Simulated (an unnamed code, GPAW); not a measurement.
# Ballistic transport through a Rh chain with one N atom in line, from relaxation to T(E), part 2 of 3

How well does a Rh chain with one N atom in line conduct once its atoms have relaxed, and how much do cheaper levels lose?

GPAW 26.7.0 and the unnamed code; unnamed-code plane waves; relaxation of the junction with the lead ends held; PAW set soft_1 (the session's first sound run).

So far, transmission at the Fermi level (one spin): step 3 (plane waves, PBE) 1.11.

## Step 4: Double-zeta polarised basis

Localised orbitals split the wire into layers that couple to their neighbours alone, which is what the Green's function method needs; double zeta with polarisation is the usual level for numbers.

This step: GPAW LCAO, PAW setups; Landauer transmission from Green's functions with principal layers (ASE), zero bias (GPAW 26.7.0).

Input file run.py:

```python
import json
import numpy as np
from ase import Atoms
from ase.transport.calculators import TransportCalculator
from gpaw import GPAW, FermiDirac
from gpaw.lcao.tools import get_lcao_hamiltonian
from scipy.linalg import eigh

# The junction with lead layers at both ends, along the third cell vector
device = Atoms(
    ['Rh', 'Rh', 'Rh', 'Rh', 'Rh', 'Rh', 'Rh', 'Rh', 'N', 'Rh', 'Rh', 'Rh', 'Rh', 'Rh', 'Rh', 'Rh', 'Rh'],
    positions=[
        [4.50000, 4.50000, 1.15000],
        [4.50000, 4.50000, 3.45000],
        [4.50000, 4.50000, 5.75000],
        [4.50000, 4.50000, 8.05000],
        [4.50000, 4.50000, 10.35000],
        [4.50000, 4.50000, 12.65000],
        [5.01397, 4.56026, 14.89899],
        [4.08851, 4.47029, 17.29900],
        [4.49412, 4.49867, 18.98450],
        [4.83938, 4.27966, 20.66933],
        [4.09001, 4.80037, 23.08118],
        [4.50000, 4.50000, 25.33320],
        [4.50000, 4.50000, 27.63320],
        [4.50000, 4.50000, 29.93320],
        [4.50000, 4.50000, 32.23320],
        [4.50000, 4.50000, 34.53320],
        [4.50000, 4.50000, 36.83320]],
    cell=[[9.0, 0.0, 0.0], [0.0, 9.0, 0.0], [0.0, 0.0, 37.9832]],
    pbc=True)

# One principal layer of the lead: the first 5 atoms of the device
lead = Atoms(
    ['Rh', 'Rh', 'Rh', 'Rh', 'Rh'],
    positions=[
        [4.50000, 4.50000, 1.15000],
        [4.50000, 4.50000, 3.45000],
        [4.50000, 4.50000, 5.75000],
        [4.50000, 4.50000, 8.05000],
        [4.50000, 4.50000, 10.35000]],
    cell=[[9.0, 0.0, 0.0], [0.0, 9.0, 0.0], [0.0, 0.0, 11.5]],
    pbc=True)

settings = dict(mode='lcao', basis='dzp', xc='PBE', h=0.18,
                occupations=FermiDirac(0.1), maxiter=250,
                mixer=dict(beta=0.1, nmaxold=8, weight=100.0),
                convergence=dict(density=0.0001))
energies = np.arange(-2, 2 + 1e-9, 0.025)
eta = 0.0001
n1, n2 = 1, 1
# k and -k transmit alike, so half of the mesh across the current serves
mesh = [(i, j) for i in range(n1) for j in range(n2) if (i, j) <= (-i % n1, -j % n2)]
weights = np.array([1 if (i, j) == (-i % n1, -j % n2) else 2 for i, j in mesh]) / (n1 * n2)

# [... helper functions left out ...]
fermi_lead = ground_state(lead, (1, 1, 10), 'lead.txt')
fermi_device = ground_state(device, (1, 1, 2), 'device.txt')
# [... loop over the mesh left out, but for ...]
        # Shift the lead onto the potential of the device's first layer
        shift = ((H[:, 0, 0] - H0[:, 0, 0]) / S0[0, 0]).real.mean()
# [...]
kT = 8.617333e-5 * 300
bias = [0.1, 0.2, 0.5, 1.0, 1.5, 2.0]
# [... integrals and printing left out ...]
```

Started as:

```
$ OMP_NUM_THREADS=1 OPENBLAS_NUM_THREADS=1 python run.py
```

Numbers from this step:

- conductance: 1.284 G₀
- largest coupling past the next principal layer: 2.07e-4 eV
- largest misfit of the first principal layer: 0.1644 eV
- shift that aligns the lead: 2.82e-4 eV
- basis functions of the junction: 445
- basis functions of a principal layer: 135
- transmission at the Fermi level (one spin): 1.145

One spin. Table of transmission, zone mean by energy, zero at the Fermi level:

```
energy (eV)  transmission, zone mean
     -2.000                     1.56
     -1.900                     1.80
     -1.800                     1.84
     -1.700                     1.83
     -1.600                     1.91
     -1.500                     2.10
     -1.400                     2.27
     -1.350                     2.29
     -1.300                     2.26
     -1.200                     2.18
     -1.100                     2.11
     -1.000                     2.02
     -0.900                     1.82
     -0.800                     1.31
     -0.700                    0.827
     -0.600                    0.738
     -0.500                    0.905
     -0.400                     1.23
     -0.300                     1.73
     -0.200                     2.13
     -0.175                     2.13
     -0.100                     1.96
      0.000                     1.15
      0.100                     1.07
      0.200                     1.08
      0.300                     1.11
      0.400                     1.14
      0.500                     1.18
      0.600                     1.23
      0.700                     1.25
      0.800                     1.17
      0.900                    0.768
      1.000                    0.405
      1.100                    0.216
      1.200                    0.731
      1.300                    0.936
      1.400                    0.993
      1.475                    0.999
      1.500                    0.997
      1.600                    0.980
      1.700                    0.955
      1.800                    0.927
      1.900                    0.901
      2.000                    0.879
```

Not self-consistent under bias; the bias window is split evenly. Table of current through one cell, from the zero-bias transmission by bias:

```
bias (V)  current through one cell, from the zero-bias transmission (μA)
   0.100                                                            10.2
   0.200                                                            21.4
   0.500                                                            57.4
   1.000                                                             106
   1.500                                                             146
   2.000                                                             195
```

Table of transmission of the three most open eigenchannels by energy, zero at the Fermi level:

```csv
energy (eV),channel 1,channel 2,channel 3
-2.000,0.872,0.650,0.0413
-1.800,0.946,0.772,0.126
-1.600,0.932,0.578,0.398
-1.400,0.955,0.861,0.457
-1.200,0.963,0.692,0.524
-1.000,0.822,0.711,0.486
-0.800,0.625,0.324,0.311
-0.600,0.452,0.149,0.0899
-0.400,0.602,0.331,0.284
-0.200,0.858,0.849,0.412
0.000,0.761,0.216,0.166
0.200,0.807,0.165,0.108
0.400,0.889,0.145,0.105
0.600,0.982,0.139,0.107
0.800,0.909,0.151,0.105
1.000,0.268,0.109,0.0279
1.200,0.731,1.7e-6,1.4e-9
1.400,0.993,1.7e-6,1.0e-12
1.600,0.980,1.7e-6,0
1.800,0.927,1.7e-6,0
2.000,0.879,1.7e-6,0
```

At the Fermi level T is 1.15 against 1.11 in plane waves. Couplings past the next layer reach 2.1e-4 eV, small enough to drop; the matrix elements of the cell's first layer differ from the bulk lead's by up to 0.16 eV. That layer keeps its own values in the calculation, and only beyond it is the lead taken as perfect. The Fermi levels of lead and junction count from different zeros of potential, one for each periodic cell; with both set to zero, the small remaining shift is what aligns them. By hand: G = 1.284 × 77.48 μS = 99.5 μS, a resistance of 10.1 kΩ; at 0.1 V a linear junction would pass 9.95 μA, and the integral over the bias window gives 10.2 μA.

## Step 5: Single-zeta polarised basis

The second zeta is dropped, the polarisation orbitals stay.

run.py: that of step 4 with these lines changed.

```diff
@@ -44,3 +44,3 @@
 
-settings = dict(mode='lcao', basis='dzp', xc='PBE', h=0.18,
+settings = dict(mode='lcao', basis='szp(dzp)', xc='PBE', h=0.18,
                 occupations=FermiDirac(0.1), maxiter=250,
```

Numbers from this step:

```
conductance                                    : 1.291 G₀
largest coupling past the next principal layer : 2.08e-4 eV
largest misfit of the first principal layer    : 0.1696 eV
shift that aligns the lead                     : 6.12e-4 eV
basis functions of the junction                : 249
basis functions of a principal layer           : 75
transmission at the Fermi level (one spin)     : 1.143
```

One spin. Transmission, zone mean against energy, zero at the Fermi level:

energy (eV), transmission, zone mean and a bar from the least value:
```
   -2.000       1.73 ######################
   -1.800       1.72 ######################
   -1.600       1.85 ########################
   -1.400       2.17 #############################
   -1.200       2.01 ###########################
   -1.000       1.86 ########################
   -0.800       0.99 #########
   -0.600       0.65 ###
   -0.400       1.21 #############
   -0.200       2.20 ##############################
   -0.175       2.20 ##############################
    0.000       1.14 ############
    0.200       1.07 ##########
    0.400       1.14 ###########
    0.600       1.25 #############
    0.700       1.29 ##############
    0.800       1.17 ############
    1.000       0.48 
    1.150       0.79 #####
    1.200       0.92 ########
    1.375       1.00 #########
    1.400       1.00 #########
    1.600       0.95 ########
    1.800       0.88 #######
    2.000       0.82 ######
```

The conductance, 1.29 G₀, lies 0.6 % above that of the dzp run.

## Step 6: GPAW, sz: basis = "sz(dzp)"

The minimal basis is the cheapest rung: no second zeta and no polarisation.

run.py: that of step 5 with these lines changed.

```diff
@@ -44,3 +44,3 @@
 
-settings = dict(mode='lcao', basis='szp(dzp)', xc='PBE', h=0.18,
+settings = dict(mode='lcao', basis='sz(dzp)', xc='PBE', h=0.18,
                 occupations=FermiDirac(0.1), maxiter=250,
```

Numbers from this step:

| Item | Value |
| --- | --- |
| conductance | 1.364 G₀ |
| largest coupling past the next principal layer | 2.07e-4 eV |
| largest misfit of the first principal layer | 0.08879 eV |
| shift that aligns the lead | 5.73e-4 eV |
| basis functions of the junction | 196 |
| basis functions of a principal layer | 60 |
| transmission at the Fermi level (one spin) | 1.203 |

One spin. Table of transmission, zone mean by energy, zero at the Fermi level:

energy (eV), transmission, zone mean and a bar from the least value:
```
   -2.000       1.73 #####################
   -1.900       1.83 #######################
   -1.800       1.80 ######################
   -1.700       1.81 #######################
   -1.600       1.93 #########################
   -1.500       2.14 ############################
   -1.400       2.26 ##############################
   -1.375       2.27 ##############################
   -1.300       2.23 #############################
   -1.200       2.17 ############################
   -1.100       2.12 ############################
   -1.000       2.02 ##########################
   -0.900       1.86 #######################
   -0.800       1.34 ###############
   -0.700       0.71 #####
   -0.600       0.66 ####
   -0.500       0.86 #######
   -0.400       1.21 #############
   -0.300       1.76 ######################
   -0.200       2.24 ##############################
   -0.175       2.26 ##############################
   -0.100       2.11 ###########################
    0.000       1.20 #############
    0.100       1.10 ###########
    0.200       1.11 ###########
    0.300       1.14 ############
    0.400       1.18 ############
    0.500       1.22 #############
    0.600       1.26 ##############
    0.625       1.26 ##############
    0.700       1.24 #############
    0.800       1.05 ##########
    0.900       0.62 ###
    1.000       0.42 
    1.100       0.58 ###
    1.200       0.93 ########
    1.300       0.99 #########
    1.350       1.00 #########
    1.400       0.99 #########
    1.500       0.96 #########
    1.600       0.93 ########
    1.700       0.89 ########
    1.800       0.86 #######
    1.900       0.83 #######
    2.000       0.81 ######
```

The conductance, 1.36 G₀, lies 6.2 % above that of the dzp run.

## Step 7: LDA in the dzp basis: xc = "LDA"

Back in the dzp basis, the functional changes from PBE to LDA, to set the spread between functionals beside that between bases.

run.py: that of step 6 with these lines changed.

```diff
@@ -44,3 +44,3 @@
 
-settings = dict(mode='lcao', basis='sz(dzp)', xc='PBE', h=0.18,
+settings = dict(mode='lcao', basis='dzp', xc='LDA', h=0.18,
                 occupations=FermiDirac(0.1), maxiter=250,
```

This step gave:

```yaml
conductance: 1.340 G₀
largest_coupling_past_the_next_principal_layer: 2.18e-4 eV
largest_misfit_of_the_first_principal_layer: 0.1597 eV
shift_that_aligns_the_lead: 9.24e-5 eV
basis_functions_of_the_junction: 445
basis_functions_of_a_principal_layer: 135
transmission_at_the_fermi_level_one_spin: 1.188
```

One spin. Transmission, zone mean against energy, zero at the Fermi level:

| energy (eV) | transmission, zone mean |
| --- | --- |
| -2.000 | 1.57 |
| -1.900 | 1.80 |
| -1.800 | 1.84 |
| -1.700 | 1.83 |
| -1.600 | 1.91 |
| -1.500 | 2.10 |
| -1.400 | 2.26 |
| -1.375 | 2.28 |
| -1.300 | 2.25 |
| -1.200 | 2.16 |
| -1.100 | 2.11 |
| -1.000 | 2.14 |
| -0.900 | 1.82 |
| -0.800 | 1.52 |
| -0.700 | 0.941 |
| -0.600 | 0.748 |
| -0.500 | 0.858 |
| -0.400 | 1.17 |
| -0.300 | 1.65 |
| -0.200 | 2.09 |
| -0.175 | 2.12 |
| -0.100 | 2.01 |
| 0.000 | 1.19 |
| 0.100 | 1.08 |
| 0.200 | 1.09 |
| 0.300 | 1.12 |
| 0.400 | 1.15 |
| 0.500 | 1.20 |
| 0.600 | 1.24 |
| 0.650 | 1.25 |
| 0.700 | 1.24 |
| 0.800 | 1.11 |
| 0.900 | 0.703 |
| 1.000 | 0.396 |
| 1.100 | 0.138 |
| 1.200 | 0.684 |
| 1.300 | 0.927 |
| 1.400 | 0.992 |
| 1.450 | 0.999 |
| 1.500 | 0.996 |
| 1.600 | 0.976 |
| 1.700 | 0.948 |
| 1.800 | 0.918 |
| 1.900 | 0.890 |
| 2.000 | 0.867 |

The conductance, 1.34 G₀, lies 4.4 % above that of the dzp run.

## Step 8: The structure as built: geometry = "as built"

The dzp basis with PBE on the structure as first built shows what the relaxation was worth.

run.py: that of step 7 with these lines changed.

```diff
@@ -18,7 +18,7 @@
         [4.50000, 4.50000, 12.65000],
-        [5.01397, 4.56026, 14.89899],
-        [4.08851, 4.47029, 17.29900],
-        [4.49412, 4.49867, 18.98450],
-        [4.83938, 4.27966, 20.66933],
-        [4.09001, 4.80037, 23.08118],
+        [4.50000, 4.50000, 14.95000],
+        [4.50000, 4.50000, 17.25000],
+        [4.50000, 4.50000, 18.99160],
+        [4.50000, 4.50000, 20.73320],
+        [4.50000, 4.50000, 23.03320],
         [4.50000, 4.50000, 25.33320],
@@ -44,3 +44,3 @@
 
-settings = dict(mode='lcao', basis='dzp', xc='LDA', h=0.18,
+settings = dict(mode='lcao', basis='dzp', xc='PBE', h=0.18,
                 occupations=FermiDirac(0.1), maxiter=250,
```

Numbers from this step:

```yaml
conductance: 2.905 G₀
largest_coupling_past_the_next_principal_layer: 2.07e-4 eV
largest_misfit_of_the_first_principal_layer: 0.1505 eV
shift_that_aligns_the_lead: -0.003661 eV
transmission_at_the_fermi_level_one_spin: 2.904
```

One spin. The transmission, zone mean by energy, zero at the Fermi level:

| energy (eV) | transmission, zone mean |
| --- | --- |
| -2.000 | 2.65 |
| -1.900 | 2.68 |
| -1.800 | 2.70 |
| -1.700 | 2.73 |
| -1.600 | 2.76 |
| -1.500 | 2.79 |
| -1.400 | 2.83 |
| -1.300 | 2.86 |
| -1.200 | 2.90 |
| -1.100 | 2.93 |
| -1.000 | 2.95 |
| -0.950 | 3.16 |
| -0.900 | 2.96 |
| -0.800 | 2.98 |
| -0.700 | 2.96 |
| -0.600 | 2.96 |
| -0.500 | 2.96 |
| -0.400 | 2.95 |
| -0.300 | 2.94 |
| -0.200 | 2.95 |
| -0.100 | 2.94 |
| 0.000 | 2.90 |
| 0.100 | 2.88 |
| 0.200 | 2.83 |
| 0.300 | 2.77 |
| 0.400 | 2.68 |
| 0.500 | 2.57 |
| 0.600 | 2.42 |
| 0.700 | 2.22 |
| 0.800 | 1.92 |
| 0.900 | 1.24 |
| 1.000 | 1.03 |
| 1.100 | 0.823 |
| 1.200 | 0.956 |
| 1.300 | 0.998 |
| 1.400 | 0.962 |
| 1.500 | 0.882 |
| 1.600 | 0.796 |
| 1.700 | 0.718 |
| 1.800 | 0.652 |
| 1.900 | 0.598 |
| 2.000 | 0.555 |

The conductance, 2.90 G₀, lies 126 % above that of the dzp run.

## Step 9: Cost and result by level

Times are wall times on the hardware named with each run. The runs compared:

```
no.      run  conductance (G₀)     time  memory (GiB)
  1   pw PBE             1.148  1.9 min           4.7
  2      dzp             1.284        -             -
  3      szp             1.291        -             -
  4       sz             1.364        -             -
  5  dzp LDA             1.340        -             -
  6  asbuilt             2.905        -             -
```

## Step 10: Comparison

The curves are compared point by point over the common energies.

This step: comparison of transmission over codes, levels and geometry; PAW set soft_1 (GPAW 26.7.0).

Ladder, by row:

```
   step    code  T at the Fermi level (sum over the listed spins)  conductance (G0)  r.m.s. T(E) from the first  wall time (s)  peak memory (GiB)  threads
 pw-pbe  unnamed                                            1.107             1.148                           0          111.3              4.666        4
    dzp    GPAW                                             1.145             1.284                      0.2177              -                  -        1
    szp    GPAW                                             1.143             1.291                       0.245              -                  -        1
     sz    GPAW                                             1.203             1.364                      0.2607              -                  -        1
dzp-LDA    GPAW                                             1.188              1.34                      0.2384              -                  -        1
asbuilt    GPAW                                             2.904             2.905                       1.098              -                  -        1
```

[end of part 2 of 3]

[Logs are printed without paths, hosts, clocks, repeated set-up lines and the standing remarks that a program may print on its own settings, such as how far it seeks lower states.]

[Hosts, paths, dates, database ids (printed as entryN), source tags and the programs' standing remarks are cut or masked in the printed files.]
